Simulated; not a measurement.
CuI built on the wurtzite prototype, relaxed with r2SCAN. The symmetry is P6_3mc (No. 186, hexagonal); a = 4.246 Å, c = 7.001 Å in the conventional setting, 27.33 Å³ an atom. Cu is surrounded by 4 I at 2.60–2.61 Å; I is surrounded by 4 Cu at 2.60–2.61 Å.

4 runs of a plane-wave code on this cell differ in the functional (and in the settings that go with it). Levels are in eV from each run's valence top; v1 is the last filled band, c1 the first empty one.

Run A, mean stress +1.4 GPa (compression positive):

| point | v5 | v3 | v1 | c1 | c2 | c3 |
| --- | --- | --- | --- | --- | --- | --- |
| Γ | -0.86 | -0.08 | 0.00 | 2.71 | 3.52 | 6.31 |
| M | -2.40 | -2.02 | -0.85 | 3.99 | 4.42 | 5.27 |
| K | -2.25 | -1.74 | -1.55 | 4.42 | 6.09 | 6.09 |
| A | -1.72 | -0.45 | -0.45 | 3.87 | 3.87 | 6.70 |

Run B, mean stress +1.3 GPa (compression positive):

| point | v5 | v3 | v1 | c1 | c2 | c3 |
| --- | --- | --- | --- | --- | --- | --- |
| Γ | -0.88 | -0.08 | 0.00 | 3.37 | 4.21 | 7.02 |
| M | -2.46 | -2.07 | -0.86 | 4.69 | 5.13 | 5.98 |
| K | -2.31 | -1.78 | -1.59 | 5.11 | 6.83 | 6.83 |
| A | -1.77 | -0.46 | -0.46 | 4.56 | 4.56 | 7.42 |

Run C, mean stress -3.8 GPa (compression positive):

| point | v5 | v3 | v1 | c1 | c2 | c3 |
| --- | --- | --- | --- | --- | --- | --- |
| Γ | -0.75 | -0.08 | 0.00 | 1.03 | 1.96 | 4.85 |
| M | -1.87 | -1.62 | -0.73 | 2.60 | 2.84 | 3.98 |
| K | -1.68 | -1.38 | -1.30 | 3.17 | 4.40 | 4.40 |
| A | -1.39 | -0.40 | -0.40 | 2.25 | 2.25 | 5.26 |

Run D, mean stress +1.1 GPa (compression positive):

| point | v5 | v3 | v1 | c1 | c2 | c3 |
| --- | --- | --- | --- | --- | --- | --- |
| Γ | -0.73 | -0.08 | 0.00 | 1.21 | 2.06 | 4.86 |
| M | -1.81 | -1.58 | -0.72 | 2.67 | 2.93 | 4.05 |
| K | -1.61 | -1.34 | -1.26 | 3.25 | 4.43 | 4.43 |
| A | -1.33 | -0.40 | -0.40 | 2.37 | 2.37 | 5.27 |

**Question.** Match the runs to LDA, PBE, HSE06, PBE0.

**Answer.** A is HSE06, B is PBE0, C is LDA, D is PBE. In order of the gap: LDA 1.03, PBE 1.21, HSE06 2.71, PBE0 3.37 eV.

Values at 0 K without nuclear motion; spin polarisation is off, and the phase may be a hypothetical one.

Spin-orbit coupling is left out, which matters wherever the heavy atoms make up the band edges.

The program warns that its thresholds are loose for a hybrid's stress.

The meshes of the hybrids are coarse, so their gaps aren't converged to the digits shown.

Wall times with 4 atoms in the input: LDA single point, 29 s; PBE relaxation, 31 s; PBE band structure, 44 s; r2SCAN relaxation, 95 s; HSE06 single point, 8.1 min; PBE0 single point, 8.2 min. They ran on 2 threads (processor not recorded). The times give a sense of scale, and aren't a controlled comparison. The program was a development build.
